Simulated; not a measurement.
K2S built on the antifluorite prototype, relaxed with r2SCAN in a PAW code. The symmetry is Fm-3m (No. 225, cubic); a = 7.406 Å in the conventional setting, 33.84 Å³ an atom. Around S lie 8 K at 3.21 Å; around K lie 4 S at 3.21 Å.

The axes x, y and z are those of this cell:
```xyz
3
Lattice="0.0000 3.7028 3.7028 3.7028 0.0000 3.7028 3.7028 3.7028 0.0000" Properties=species:S:1:pos:R:3 pbc="T T T"
S     0.0000    0.0000    0.0000
K     1.8514    1.8514    1.8514
K     5.5541    5.5541    5.5541
```

Unstrained: PBE gives an indirect gap of 2.381 eV, from X to Γ; the least direct gap is 2.577 eV at Γ. r2SCAN gives an indirect gap of 2.754 eV, from X to Γ; the least direct gap is 2.951 eV at Γ. The HSE06 gap is indirect, 3.309 eV (X to Γ), below the direct gap of 3.496 eV at Γ. Meshes: PBE 6×6×6, r2SCAN 6×6×6, HSE06 4×4×4. Strains are changes of length per length, and xy shears are angles. After each strain the atoms were relaxed again with r2SCAN within the symmetry that the strain leaves, so tilts or polar shifts that break it weren't tested; points keep the names that they have in the unstrained zone. (Simulation; spin polarisation is off.)

(1) Apply xy shear, engineering strain (angle) -2.0 %. How far does the gap move, against the unstrained cell?

(2) Apply isotropic +3.0 % on every length. How far does the gap move, against the unstrained cell?

(3) For epitaxial -1.0 % in the plane normal to [111], how far does the free direction move, and what happens to the gap?

(4) Apply uniaxial +1.0 % along x, other directions held. How far does the gap move, against the unstrained cell?

(5) Estimate what uniaxial +1.0 % along [111], other directions held does to the gap.

(6) Order the strained cells by their HSE06 gap, smallest first.
A. uniaxial +1.0 % along x, other directions held
B. isotropic +3.0 % on every length
C. epitaxial -1.0 % in the plane normal to [111]
D. uniaxial +1.0 % along [111], other directions held
E. xy shear, engineering strain (angle) -2.0 %

Results:

(1) PBE: the gap goes from 2.381 to 2.363 eV (-0.018 eV); the X points, equivalent before, split by 17 meV, and the valence top lies at those like (1/2, 1/2, 0). r2SCAN: the gap goes from 2.754 to 2.736 eV (-0.018 eV); the X points, equivalent before, split by 18 meV, and the valence top lies at those like (1/2, 1/2, 0). HSE06: the gap goes from 3.309 to 3.292 eV (-0.017 eV); the X points, equivalent before, split by 17 meV, and the valence top lies at those like (1/2, 1/2, 0). The r2SCAN energy rises by 0.4 meV an atom.

(2) PBE: the gap goes from 2.381 to 2.160 eV (-0.221 eV). r2SCAN: the gap goes from 2.754 to 2.536 eV (-0.218 eV). HSE06: the gap goes from 3.309 to 3.061 eV (-0.248 eV). The r2SCAN energy rises by 15.5 meV an atom.

(3) The normal strain at zero normal stress is +0.91 %, 0.91 of the in-plane strain with the sign turned. PBE: the gap goes from 2.381 to 2.397 eV (+0.016 eV). r2SCAN: the gap goes from 2.754 to 2.769 eV (+0.015 eV). HSE06: the gap goes from 3.309 to 3.329 eV (+0.020 eV).

(4) PBE: the gap goes from 2.381 to 2.347 eV (-0.034 eV). r2SCAN: the gap goes from 2.754 to 2.720 eV (-0.034 eV). HSE06: the gap goes from 3.309 to 3.272 eV (-0.037 eV). The r2SCAN energy rises by 0.4 meV an atom.

(5) PBE: the gap goes from 2.381 to 2.351 eV (-0.030 eV). r2SCAN: the gap goes from 2.754 to 2.723 eV (-0.031 eV). HSE06: the gap goes from 3.309 to 3.276 eV (-0.033 eV). The r2SCAN energy rises by 0.3 meV an atom.

(6) B (3.06 eV), A (3.27 eV), D (3.28 eV), E (3.29 eV), C (3.33 eV).

The meshes of the hybrids are coarse, so their gaps aren't converged to the digits shown.

Wall times with 3 atoms in the input: PBE single point (6 runs), 1.2 to 3 s each; r2SCAN single point (6 runs), 3.2 to 7.2 s each; HSE06 single point (6 runs), 40 to 55 s each. They ran on 2 threads (processor not recorded). Launch command: `dft run input.yaml --threads 2 --pin off --max-ram 2211MiB --backend cpu --events-out ev --progress --plain --runs-dir out`. The times give a sense of scale, and aren't a controlled comparison. The program was a development build.
